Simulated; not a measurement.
**Two runs on CuO**

The cell is built from the CsCl type as a first guess.

First run: DFT, PBE, PAW with the program's default frozen-core files, scalar-relativistic.

Command: `dft run input.yaml --threads 1 --pin off --max-ram 2048MiB --backend cpu --events-out ev --progress --plain --runs-dir out` The run took 11 s on 1 thread of Arm Neoverse V2, on a shared host, peak memory 0.32 GiB.

```yaml
crystal:
  lattice:
    - [2.8125, 0.0, 0.0]
    - [0.0, 2.8125, 0.0]
    - [0.0, 0.0, 2.8125]
  atoms:
    - { symbol: Cu, position: [0.0, 0.0, 0.0] }
    - { symbol: O, position: [0.5, 0.5, 0.5] }
kpoints:
  mp_grid: { grid: [12, 12, 12] }
scf:
  occupations: { method: fermi_dirac, width: 0.08 }
hamiltonian:
  xc: pbe
  pseudopotentials: { kind: paw }
output:
  forces: true
  stress: true
relax:
  f_tol: 0.005
  max_steps: 80
  cell: {}
```

Result: converged; relaxed volume 9.167 Å³/atom; 51 SCF iterations in all.

The input is then changed:

```diff
@@ -7,6 +7,7 @@
     - { symbol: Cu, position: [0.0, 0.0, 0.0] }
     - { symbol: O, position: [0.5, 0.5, 0.5] }
+  symmetry: { detect: false }
 kpoints:
-  mp_grid: { grid: [12, 12, 12] }
+  mp_grid: { grid: [4, 4, 4] }
 scf:
   occupations: { method: fermi_dirac, width: 0.08 }
@@ -14,4 +15,5 @@
   xc: pbe
   pseudopotentials: { kind: paw }
+  hubbard: { sites: [{ species: Cu, l: d, u_eff: 6.0 }], double_counting: fll }
 output:
   forces: true
```

(1) Predict the outcome of the changed run.

## Answers

(1) It converged; relaxed volume 10.928 Å³/atom; 511 SCF iterations in all.
